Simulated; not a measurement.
A crystal relaxed with r2SCAN in a plane-wave code has space group I-42m (No. 121) and a = 5.997 Å, c = 11.978 Å.

| atom | site | x | y | z |
| --- | --- | --- | --- | --- |
| Al | 2a | 0.0000 | 0.0000 | 0.0000 |
| As | 8i | 0.2370 | 0.2370 | 0.1197 |
| Xx | 4d | 0.0000 | 0.5000 | 0.2500 |
| Xx | 2b | 0.5000 | 0.5000 | 0.0000 |

With r2SCAN the gap is 0.67 eV and direct, at Γ. With HSE06 the gap is 0.94 eV and direct, at Γ. PBE gives a direct gap of 0.20 eV at Γ. Meshes: r2SCAN 6×6×6, HSE06 4×4×4, PBE 6×6×6.

Q: Which element is Xx?
A. B
B. In
C. Ga
D. Tl

A: B. Xx is In: AlIn3As4, ordered on the zincblende lattice (I-42m) with 8 atoms a cell. Al has 4 As at 2.47 Å; As has 1 Al at 2.47 Å and 3 In at 2.63–2.65 Å; In has 4 As at 2.63 Å; In has 4 As at 2.65 Å.

No spin polarisation. The prototype was imposed, so other structures may be more stable.

Spin-orbit coupling is left out, which matters wherever the heavy atoms make up the band edges.

Cost: 6 timed runs behind this (inputs of 8 atoms) took 7.9 s to 2.4 min of wall time each (median 22 s), on 4 threads of AMD EPYC 9R45 (Zen 5). The hosts were shared with other jobs. The program was a development build.
